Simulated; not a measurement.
Level of theory: DFT PBE, scalar-relativistic, plane waves, PAW. All cells share a 420 eV cutoff and Γ-centred k meshes spaced about 0.3 Å⁻¹ or finer (0.25 for metals, 2π included). No spin polarisation.

This relaxed TiGe₄W cell comes from a structure search over trial cells.

Space group F222 (No. 22). a = 4.939 Å, b = 8.731 Å, c = 8.802 Å, α = 90.00°, β = 90.00°, γ = 90.00°
```tsv
atom	site	symmetry	x	y	z
Ti	4a	222	0.0000	0.0000	0.0000
Ge	8f	.2.	0.0000	0.6571	0.0000
Ge	8i	.2.	0.2500	0.5869	0.7500
W	4d	222	0.7500	0.7500	0.7500
```

**Question.** Is it a true minimum?

**Answer.** As far as tested, yes. The phonons on a 2×2×2 q mesh of the computed 6-atom cell show no imaginary mode. (Phonon run: 8×8×8 k mesh, Gaussian smearing of 0.10 eV.) After random moves of the atoms it relaxes back. The optical modes at Γ run from 85 to 298 cm⁻¹. Ti is surrounded by 4 Ge at 2.63 Å, 4 Ge at 2.82 Å, 2 Ge at 2.99 Å and 4 W at 3.34 Å; Ge on its first site is surrounded by 3 Ge at 2.60–2.74 Å, 2 W at 2.65 Å, 3 Ti at 2.82–2.99 Å, 2 Ge at 2.95 Å and 4 Ge at 3.30–3.37 Å; Ge on its second site is surrounded by 2 Ge at 2.60 Å, 2 Ti at 2.63 Å, 3 Ge at 2.85–2.90 Å, 3 W at 2.85–2.94 Å and 4 Ge at 3.30–3.37 Å; around W lie 4 Ge at 2.65 Å, 6 Ge at 2.85–2.94 Å and 4 Ti at 3.34 Å.

These runs have no spin–orbit coupling, which can matter for W. Phonons of metals hang on the k mesh and the smearing.

Wall-clock times, where recorded: PBE cell relaxation (6 atoms), 2.1 min on one thread; PBE phonon run, 21 min on 3 threads. They ran on Intel Xeon 6975P-C (Granite Rapids). The times give a sense of scale, and aren't a controlled comparison. The hosts were shared, so the times are rough. The program was a development build.
